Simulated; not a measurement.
Level of theory: DFT PBE, scalar-relativistic, plane waves, PAW. Settings: cutoff 420 eV, Γ-centred meshes spaced at most about 0.3 Å⁻¹, and about 0.25 Å⁻¹ or finer for metals (2π included), Gaussian smearing. No spin polarisation.

Each guess is relaxed in cell and atoms at zero pressure, on a coarse mesh first where it starts far from rest and then on a converged one. The steps can't lower the symmetry of the start, but it can rise. Energies are static (0 K, no zero-point motion).

Two unrelaxed guesses for TaAl3O:

A.

```
Ta Al O
1.0
     5.13644    0.00000    0.00000
    -2.56822    4.44829    0.00000
     0.00000    0.00000    5.28352
Ta Al O
1 3 1
Direct
  0.00000 0.00000 0.50000
  0.48213 0.00000 0.50000
  0.00000 0.48213 0.50000
  0.51787 0.51787 0.50000
  0.00000 0.00000 0.00000
```

B.

```
Ta Al O
1.0
     4.76124    0.00000    0.00000
    -2.38062    4.12336    0.00000
     0.00000    0.00000    4.38850
Ta Al O
1 3 1
Direct
  0.33333 0.66667 0.50000
  0.84037 0.15963 0.50000
  0.84037 0.68075 0.50000
  0.31925 0.15963 0.50000
  0.00000 0.00000 0.50000
```

Problem. Do they relax into the same structure? If not, which is lower?

Solution. No. A ends lower, by 113 meV/atom. A: P-62m at 24.1 Å³/atom → P6/mmm at 21.0 Å³/atom; B: P-6m2 at 17.2 Å³/atom → P-6m2 at 16.7 Å³/atom. Counting Al or Ta atoms around O (for each partner element, those within 1.25 times its shortest distance or 1.15 times the sum of covalent radii, where it is the nearest in units of that sum or under 1.3), the end of A has O 2 and the end of B has O 3. End of A. Conventional cell: a = 5.608 Å, c = 3.850 Å. Ta is surrounded by 2 O at 1.92 Å and 6 Al at 2.80 Å; Al is surrounded by 4 Al at 2.80 Å and 2 Ta at 2.80 Å; O is surrounded by 2 Ta at 1.92 Å. End of B. Conventional cell: a = 5.801 Å, c = 2.863 Å. Ta is surrounded by 2 Ta at 2.86 Å, 6 Al at 2.90 Å and 3 O at 3.35 Å; Al has 1 O at 1.78 Å, 4 Al at 2.72–2.86 Å, 2 Ta at 2.90 Å and 2 Al at 3.08 Å; O has 3 Al at 1.78 Å, 2 O at 2.86 Å and 3 Ta at 3.35 Å.

Ends held by symmetry can be saddle points. Neither end is the lowest form computed: that has the antiperovskite type, space group Pm-3m (No. 221) and lies 199 meV/atom below the better end. Spin–orbit coupling, which can matter for Ta, is left out. Some candidate types were left out of the draw beforehand, so a known form may be missing.
